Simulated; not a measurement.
Input

```yaml
crystal:
  lattice:
    - [5.0654008613, 0.0, 0.0]
    - [0.0, 5.0654008613, 0.0]
    - [0.0, 0.0, 5.0654008613]
  atoms:
    - { symbol: Mo, position: [0.0, 1.0, 1.0] }
    - { symbol: Mo, position: [0.5, 0.5, 0.5] }
    - { symbol: Mo, position: [0.25, 1.0, 0.5] }
    - { symbol: Mo, position: [0.75, 0.0, 0.5] }
    - { symbol: Mo, position: [0.5, 0.25, 1.0] }
    - { symbol: Mo, position: [0.5, 0.75, 0.0] }
    - { symbol: Mo, position: [0.0, 0.5, 0.25] }
    - { symbol: Mo, position: [1.0, 0.5, 0.75] }
hamiltonian:
  xc: rpbe
  pseudopotentials:
    kind: paw
    paw:
      Mo: "pseudopotentials/Mo.paw"
basis:
  ecutwfc: 420
  fft_grid_basis: typed
kpoints:
  mp_grid: { grid: [7, 7, 7], shift: [0, 0, 0] }
magnetization:
  spin_polarized: false
scf:
  occupations: { method: fermi_dirac, width: 0.1 }
```

Terminal output

```
Engine: dft, aarch64-unknown-linux-gnu
Pseudopotentials: kind: paw
Pseudopotential: Mo, paw, valence charge 14, recommended cutoff 420 eV (normal) 
Functional definition: RPBE
  parameter kappa = 0.804
  parameter beta = 0.06672455060314922
  exchange = rpbe_x(kappa = kappa, mu = beta*pi^2/3)
  correlation = pbe_c(beta = beta)
Crystal: 8 atoms, lattice volume = 129.970 Å³
Basis set: ecut = 420 eV, 2517 PW (Γ)
Bands: 68, of which v1, the nominal top of the filled ones, is band 56 counted from 1 (55 counted from 0)
Symmetry: 48 space group operations
Space group: Pm-3n (ITA 223), of the structure as read, at distance tolerance 5.1e-5 Å
k-points: 20 of 343
Non-local potential: Mo, projectors of the file, l = 0: 3, l = 1: 2, l = 2: 2, l = 3: 1
PAW form: soft (Blöchl's): semilocal exchange-correlation on the pseudo side does not see the compensation charge
PAW frozen core: Mo, regenerated for the run's functional, and the local potential with it (the file was generated under x = pbe(κ = 0.804, μ = 0.2195149727645171), c = pbe(β = 0.06672455060314922))
PAW one-centre angular grid: Mo, 590 points (default); XC on 64 Gauss nodes
Initial density: superposition of atomic densities (neutral atoms: chi_scale 0, normalization atom), corrected by the library's trained network
Initial wavefunctions: pseudopotential atomic-orbital guess
Functional: x = rpbe, c = pbe(β = 0.06672455060314922)
SCF iter   1: F=—  HF=-39703.574785 eV  |F-HF|=—  |Δ(HF+E_count)|=         —  Δρ=5.05e-3  dr2=2.55e-2  ethr=1.77e-3  ⟨swp⟩=4.1  Hψ=4325  notcnv=0
SCF iter   2: F=—  HF=-39703.574800 eV  |F-HF|=—  |Δ(HF+E_count)|=   1.48e-5  Δρ=2.77e-3  dr2=6.35e-3  ethr=2.28e-5  ⟨swp⟩=2.0  Hψ=1690  notcnv=0
SCF iter   3: F=—  HF=-39703.573885 eV  |F-HF|=—  |Δ(HF+E_count)|=   9.15e-4  Δρ=4.08e-4  dr2=1.23e-4  ethr=5.67e-6  ⟨swp⟩=2.5  Hψ=2098  notcnv=0
SCF iter   4: F=—  HF=-39703.573902 eV  |F-HF|=—  |Δ(HF+E_count)|=   1.74e-5  Δρ=5.94e-5  dr2=2.72e-6  ethr=1.10e-7  ⟨swp⟩=2.5  Hψ=2297  notcnv=0
SCF iter   5: F=—  HF=-39703.573900 eV  |F-HF|=—  |Δ(HF+E_count)|=   2.69e-6  Δρ=9.43e-6  dr2=7.82e-8  ethr=2.43e-9  ⟨swp⟩=2.9  Hψ=2496  notcnv=0
SCF iter   6: F=-39703.573900 eV  HF=-39703.573900 eV  |F-HF|=1.86e-9  |Δ(HF+E_count)|=   5.17e-9  Δρ=1.92e-6  dr2=4.91e-9  ethr=6.98e-11  ⟨swp⟩=1.0  Hψ=3581  notcnv=0
SCF 1 converged in 6 iterations: F = -39703.573900 eV  dr2 = 4.91e-9
SCF converged after 6 iterations
Free energy (F): -39703.573900 eV
Harris-Foulkes:  -39703.573900 eV  (|F-HF|=1.86e-9)
Internal energy: -39703.406701 eV  (E = F + TS)
E sigma→0 (E₀):  -39703.490300 eV
Entropy (-TS):   -0.167199 eV (-20.900 meV/atom)
Fermi energy:    19.987483 eV
--- Per-component energies (eV) ---
  E_band       = -532.280452
  E_kinetic    = 3518.830057
  E_local      = -6546.259140  (includes V_loc(G=0)·N_el)
  E_nonlocal   = 1133.043691
  E_hartree    = 2167.239220
  E_xc         = -1467.026062
  E_vxc        = -1828.473633  (∫ρ·V_xc dr)
  E_paw        = -25663.428391  (= ΣΔE_a)
  E_vpaw       = -1143.897970  (= ΣTr[D̂ρ^β])
  E_aug_tail   = 0.000349  (compensation charges beyond the density's cutoff)
  E_ewald      = -12845.077765
  E_core_change = -0.728661  (= ΣΔE_core)
  E_smearing   = -0.167199  (= −TS)
  E_closure    = -0.000000  (closes the sum)
  Σ components = -39703.573900   (vs F -39703.573900, Δ=0.00e0)
```

Command:

```sh
dft run input.yaml --threads 4 --pin off --max-ram 8192MiB --backend cpu --events-out ev --progress --plain --runs-dir out
```

On 4 threads of Arm Neoverse N1 (shared host) this took about 4.1 s of wall time and 15 s of CPU time, with 0.53 GiB at the peak.
